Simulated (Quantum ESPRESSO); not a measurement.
PtS under changes of volume

One of the cells (24.273 Å³/atom); the others are scaled copies at fixed shape and fractional positions:

```
Pt S
1.0
     0.00000    2.89541    2.89541
     2.89541    0.00000    2.89541
     2.89541    2.89541    0.00000
Pt S
1 1
Direct
  0.00000 0.00000 0.00000
  0.25000 0.25000 0.25000
```

The cell comes from a database or a generator and needn't be the stable form of this composition.

```yaml
Program: Quantum ESPRESSO 7.5
Functional: PBE
Potentials_or_basis: SSSP 1.3 efficiency PBE
Cutoff: 748 eV
Density_cutoff: 5987 eV
k_mesh: 8 × 8 × 8
Occupations: fermi-dirac, width 0.05 eV
Spin: no spin polarisation
```

| volume (Å³/atom) | energy over the lowest point (meV/atom) | pressure (GPa) |
| --- | --- | --- |
| 22.817 | 0.00 | -11.2 |
| 23.302 | 35.40 | -12.2 |
| 23.788 | 73.64 | -13.0 |
| 24.273 | 114.23 | -13.8 |
| 24.759 | ? | ? |
| 25.244 | 201.00 | -14.8 |
| 25.730 | 246.54 | -15.2 |

Task: What does the run at 24.759 Å³/atom give?

Result: Energy over the lowest point 156.81 meV/atom; pressure -14.3 GPa.

Worked out: A Birch-Murnaghan fit of order 3 (a polynomial in V^(-2/3)) to the other rows has no minimum within the range. It gives 156.85 meV/atom at 24.759 Å³/atom, against the run's 156.81, and -dE/dV = -14.3 GPa, against -14.3.

Energies are extrapolated to zero smearing.

Cost: 7 timed runs behind this (PBE single point; inputs of 2 atoms) took 29 to 36 s of wall time each (median 35 s), on one thread of Arm Neoverse V1. Launch command: `OMP_NUM_THREADS=1 pw.x -in pw.in > pw.out`. The hosts were shared, so the times are rough.
